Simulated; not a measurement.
# SrSi (CrB type): a single-point run

Wanted: a converged single-point run for SrSi (CrB type), and a check of what comes out. The structure is shown as the input types it.

Program: an electronic-structure code. Level of theory: Kohn-Sham DFT, with the functional, basis and potentials that each input names. These are calculated values, not measurements.

2 further runs of the same task are left out: 2 set aside as unsound or not needed. Runs told in other sessions of the task aren't counted.

### Step 1. Starting point

Symmetry: Cmcm, No. 63, orthorhombic system. Conventional cell: a = 4.779 Å, b = 11.389 Å, c = 4.062 Å, α = 90.00°, β = 90.00°, γ = 90.00°. Around Sr (site symmetry m2m) lie 7 Si at 3.25 to 3.38 Å. Si (site symmetry m2m) has 2 Si at 2.49 Å and 7 Sr at 3.25 to 3.38 Å in its first shell of neighbours.

Structure file:

```xyz
4
Lattice="2.3895 -5.6943 0.0000 2.3895 5.6943 0.0000 0.0000 0.0000 4.0620" Properties=species:S:1:pos:R:3 pbc="T T T"
Sr    2.3895   -4.1054    1.0155
Sr    2.3895    4.1054    3.0465
Si    2.3895   -0.7210    1.0155
Si    2.3895    0.7210    3.0465
```

### Step 2. The run

input.yaml reads:

```yaml
crystal:
  lattice:
    - [2.389528548644, -5.694319900906, 0.0]
    - [2.389528548644, 5.694319900906, 0.0]
    - [0.0, 0.0, 4.0620457309]
  atoms:
    - { symbol: Sr, position: [0.8604816913936, 0.1395183086064, 0.25] }
    - { symbol: Sr, position: [0.1395183086064, 0.8604816913936, 0.75] }
    - { symbol: Si, position: [0.563311029947, 0.436688970053, 0.25] }
    - { symbol: Si, position: [0.436688970053, 0.563311029947, 0.75] }
basis:
  ecutwfc: 420
  ecutrho_ratio: 4
kpoints:
  mp_grid: { grid: [6, 6, 6] }
hamiltonian:
  xc: pbe
  pseudopotentials: { kind: nc }
scf:
  occupations: { method: gaussian, width: 0.05 }
  max_iter: 80
output:
  forces: true
  stress: true
magnetization:
  spin_polarized: true
  spin_orbit: true
```

Started as:

```
$ dft run input.yaml --threads 4 --pin off --max-ram 8192MiB --backend cpu --events-out ev --progress --plain --runs-dir out
```

What it wrote:

```text
Error: 2 input errors — fix all and re-run
  1. inconsistent input (magnetization.spin_orbit, magnetization.noncollinear): true requires noncollinear: true — spin–orbit coupling acts on 2-spinor wavefunctions; set both flags
  2. inconsistent input (magnetization.spin_orbit, hamiltonian.pseudopotentials.kind): true requires a fully-relativistic hamiltonian.pseudopotentials.kind (nc_fr or paw_fr), or kind: all_electron without datasets and paw, which then solves Dirac's equation on LAPW. paw_fr resolves this project's PAW files (source: dft) by j as it reads them
```

It took 0.02 s on 4 threads of Arm Neoverse V2, shared host; peak memory 0.03 GiB.

### Step 3. Diagnosis

Nothing was computed: the input was turned down at the start. Its message: «2 input errors — fix all and re-run 1. inconsistent input (magnetization.spin_orbit, magnetization.noncollinear): true requires noncollinear: true — spin–orbit coupling acts on 2-spinor wavefunctions; set both flags»

In the input, magnetization.spin_orbit is true. Spin-orbit coupling was asked of a set-up that can't carry it.

Remedy: use fully relativistic files with non-collinear spin, or leave spin-orbit coupling out.

### Step 4. Outcome

| quantity | value |
| --- | --- |
| ending | refused |
| cause | spin-orbit request without its set-up |

What this shows: Nothing from this run should be quoted.
